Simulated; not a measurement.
# BiSb (rocksalt type): a single-point run

Aim: a sound single-point run of BiSb (rocksalt type). The structure is shown as the input types it.

Program: an electronic-structure code. Level of theory: DFT, PBE, PAW with the program's default frozen-core files, scalar-relativistic. These are calculated values, not measurements.

2 further runs of the same task are left out: 1 that didn't finish, 1 set aside as unsound or not needed. Runs told in other sessions of the task aren't counted.

## 1. The structure to begin with

The structure is cubic, space group Fm-3m (No. 225). The conventional cell has a = 5.394 Å, b = 5.394 Å, c = 5.394 Å, α = 90.00°, β = 90.00°, γ = 90.00°. Bi (site symmetry m-3m) has 6 Sb at 2.70 Å in its first shell of neighbours. Sb (site symmetry m-3m) has 6 Bi at 2.70 Å in its first shell of neighbours.

Structure file:

```
CELL_PARAMETERS angstrom
0.00000 2.69710 2.69710
2.69710 0.00000 2.69710
2.69710 2.69710 0.00000
ATOMIC_POSITIONS crystal
Bi 0.00000 0.00000 0.00000
Sb 0.50000 0.50000 0.50000
```

## 2. The run

Contents of input.yaml:

```yaml
crystal:
  lattice:
    - [0.0, 2.6970978908, 2.6970978908]
    - [2.6970978908, 0.0, 2.6970978908]
    - [2.6970978908, 2.6970978908, 0.0]
  atoms:
    - { symbol: Bi, position: [0.0, 0.0, 0.0] }
    - { symbol: Sb, position: [0.5, 0.5, 0.5] }
kpoints:
  mp_grid: { grid: [11, 11, 11] }
scf:
  occupations: { method: gaussian, width: 2.0 }
  max_iter: 50
hamiltonian:
  xc: pbe
  pseudopotentials: { kind: paw }
output:
  forces: true
  stress: true
  eigenvalues: true
  populations: true
```

On the command line:

```
dft run input.yaml --threads 1 --pin off --max-ram 2048MiB --backend cpu --events-out ev --progress --plain --runs-dir out
```

**Question.** How will this run end, and is anything wrong with its input?

This run ends as converged. It gives a pressure of 85 GPa, which is large; a structure far from rest gives such values too, whatever the setting.

In the input, scf.occupations.method is gaussian; scf.occupations.width is 2.0. Occupations are smeared over electronvolts, wider than many features of the bands.

To check: set scf.occupations.method to fermi_dirac and scf.occupations.width to 0.1.

Time and hardware: of two timed runs behind this (inputs of 2 atoms), the shorter needed 3.8 s of wall time and the longer 4.2 s, on one thread of Arm Neoverse V1. The hosts were shared, and the program was a development build.
